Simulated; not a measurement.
**SrHg (Pm-3m): all-electron equation of state from a Python script**

Where is the equilibrium volume of SrHg (Pm-3m) with all electrons, and how stiff is it? Aim: an all-electron equation of state, for SrHg (Pm-3m), run from a script.

Program: an electronic-structure code, driven from Python. Level of theory: DFT PBEsol, all-electron LAPW. These are calculated values, not measurements.

**1. Starting point**

The structure is cubic, space group Pm-3m (No. 221). The conventional cell has a = 3.955 Å, b = 3.955 Å, c = 3.955 Å, α = 90.00°, β = 90.00°, γ = 90.00°. Sr (site symmetry m-3m) has 8 Hg at 3.43 Å as nearest neighbours. Around Hg (site symmetry m-3m) lie 8 Sr at 3.43 Å.

No structure file is read: the coordinates are typed or built in the script.

**2. The code**

Contents of eos_lapw_srhg.py:

```python
"""E(V) of SrHg on LAPW."""

import dft as az
from ase.eos import EquationOfState
from ase.units import GPa
import numpy as np

XC = "pbesol"
SMEARING = "cold"
WIDTH_EV = 0.1
KGRID = (7, 7, 7)

VECTORS = np.array([
    [3.955, 0.0, 0.0],
    [0.0, 3.955, 0.0],
    [0.0, 0.0, 3.955],
])
SITES = [
    ("Sr", [0.5, 0.5, 0.5]),
    ("Hg", [0.0, 0.0, 0.0]),
]


def crystal_on(cell):
    crystal = az.Crystal(lattice=az.Lattice.of(cell))
    for symbol, position in SITES:
        crystal = crystal.atom(symbol, position)
    return crystal


def main() -> None:
    volumes, energies = [], []
    for scale in np.linspace(0.92, 1.08, 5):
        cell = VECTORS * scale ** (1 / 3)
        base = (
            crystal_on(cell).calculation()
            .functional(XC)
            .occupations(SMEARING, width=WIDTH_EV)
            .kpoints(*KGRID)
            .pseudopotentials("all_electron", lapw=True)
        )
        summary = base.run(threads=1, pin="off").report
        volumes.append(abs(np.linalg.det(cell)) / len(SITES))
        energies.append(summary["free_energy_ev"] / len(SITES))
        print(f"{scale:.3f} {volumes[-1]:9.4f} A^3/atom {energies[-1]:16.5f} eV/atom  (estimated basis error {1000 * summary['lapw_basis_errors']['total_ev_per_atom']:.2f} meV/atom)")
    v0, e0, bulk = EquationOfState(volumes, energies, eos="birchmurnaghan").fit()
    print(f"V0 = {v0:.4f} A^3/atom, B0 = {bulk / GPa:.1f} GPa")


if __name__ == "__main__":
    main()
```

**3. The run**

Launch:

```console
$ python eos_lapw_srhg.py
```

The program printed:

```text
0.920   28.4575 A^3/atom    -310076.32759 eV/atom  (estimated basis error 0.07 meV/atom)
0.960   29.6948 A^3/atom    -310076.34055 eV/atom  (estimated basis error 0.07 meV/atom)
1.000   30.9321 A^3/atom    -310076.34134 eV/atom  (estimated basis error 0.07 meV/atom)
1.040   32.1694 A^3/atom    -310076.33254 eV/atom  (estimated basis error 0.07 meV/atom)
1.080   33.4067 A^3/atom    -310076.31618 eV/atom  (estimated basis error 0.07 meV/atom)
V0 = 30.3940 A^3/atom, B0 = 33.8 GPa
```

It took 40 s on 1 thread of Arm Neoverse V2, shared host; peak memory 0.38 GiB.

**4. The engine's runs**

One row for each of the 5 runs:

```csv
run,volume (Å³/atom),energy from run 3 (meV/atom),SCF cycles,CPU time (s)
1,28.458,13.75,10,7.8
2,29.695,0.79,10,7.8
3,30.932,0.00,10,7.7
4,32.169,8.80,10,7.7
5,33.407,25.15,10,7.6
```

Energies are free energies F = E - TS of the smeared occupations. 

**5. Results**

| quantity | value |
| --- | --- |
| runs compared | 5 |
| range of energy | 25.15 meV/atom |
| lowest point, volume (Å³/atom) | 30.932 |
| equilibrium volume (fit) | 30.39 Å³/atom |
| bulk modulus (fit) | 34 GPa |

What this shows: A third-order Birch-Murnaghan fit through the 5 points has its minimum at 30.39 Å³ an atom, 1.7 % below the typed cell, with a bulk modulus of 34 GPa and dB/dP = 4.9. From that minimum the energy rises by 14.7 meV an atom on the compressed side and 26.1 meV on the expanded side. All-electron totals depend on functional, relativistic treatment and basis; only differences at equal settings carry meaning. The mesh is modest for a metal, so energies can be off by several to tens of meV an atom and pressures by half a GPa or more; differences at equal mesh fare better. Spin-orbit coupling, which matters for elements this heavy, is left out.
